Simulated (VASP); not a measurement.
Input of a VASP 6.6.1 run:

The input INCAR:

```
SYSTEM = N
PREC = Accurate
ENCUT = 400
EDIFF = 1E-6
ISMEAR = 0
SIGMA = 0.01
LREAL = .FALSE.
LASPH = .TRUE.
NELM = 100
ALGO = Normal
ISIF = 2
LWAVE = .FALSE.
LCHARG = .FALSE.
GGA = PE
NBANDS = 12
ISYM = 0
```

The input KPOINTS:

```
regular mesh
0
G
  1 1 1
  0 0 0
```

The input POSCAR:

```
N                                       
1.0
   11.4414717937      0.0000000000      0.0000000000
    0.0000000000     11.9414717937      0.0000000000
    0.0000000000      0.0000000000     12.4414717937
  N             
     2
Selective dynamics
Direct
     0.5214622657000021    0.5159199176000016    0.4621639702999971   F   F   F
     0.4777975864411552    0.4920518644329004    0.5391389000487088   T   T   T
```

Potentials or basis: VASP PAW PBE potentials, release 64 (N).

Launch:

```bash
$ cat potpaw_PBE.64/N/POTCAR > POTCAR
$ mpirun -np 4 vasp_gam > vasp.out
```

Question: Estimate the gap between the frontier levels.

Answer: 8.02 eV.

Question: Estimate the largest force.

Answer: 0.010 eV/Å.

Forces in eV/Å, atoms in the order of the input:
```
N   -0.002 -0.005  0.008
N    0.002  0.005 -0.008
```

Caveat: the standard files for N, O and F lose accuracy on very short bonds.

Cost: the PBE single point behind this (2 atoms in its input) took 21 s on 4 MPI ranks of Intel Xeon Platinum 8488C (Sapphire Rapids). The host was shared, so the time is rough.
